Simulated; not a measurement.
Method: DFT PBE+D3(BJ), scalar-relativistic, plane waves, PAW. Settings: cutoff 420 eV, Γ-centred meshes spaced at most about 0.3 Å⁻¹, and about 0.25 Å⁻¹ or finer for metals (2π included), Gaussian smearing. No spin polarisation.

All energies are static (0 K, no zero-point motion).

Compare these two cells of PF2, each relaxed at this level.

1.

```
CELL_PARAMETERS angstrom
3.78754 0.00000 0.00000
-1.89377 3.28011 0.00000
0.00000 0.00000 2.72340
ATOMIC_POSITIONS crystal
P 0.00000 0.00000 0.50000
F 0.33333 0.66667 0.50000
F 0.66667 0.33333 0.50000
```

2.

```
CELL_PARAMETERS angstrom
2.75305 0.00000 0.00000
-1.37652 2.38421 0.00000
0.00000 0.00000 5.89152
ATOMIC_POSITIONS crystal
P 0.00000 0.00000 0.00000
F 0.33333 0.66667 0.25387
F 0.33333 0.66667 0.74613
```

Question: Which is lower in energy, and by how much?

Answer: Cell 1 is lower, by 172 meV/atom. Cell 1 has space group P6/mmm (No. 191), 11.3 Å³/atom and no gap on its mesh; cell 2 has space group P-6m2 (No. 187), 12.9 Å³/atom and no gap. Counting F atoms around P (those within 1.25 times the shortest such distance or 1.15 times the sum of covalent radii; the shortest distance is added where it is long for a bond), cell 1 and cell 2 both have P 6 from 2.2 Å. Both come from invented guesses.

In P6/mmm, P-6m2 an odd number of electrons in the primitive cell allows no gap without spin; a larger cell or a magnetic state could open one. A magnetic state wasn't ruled out in cells without spin, among them P6/mmm, P-6m2. Cells relaxed within their symmetry can be saddle points.
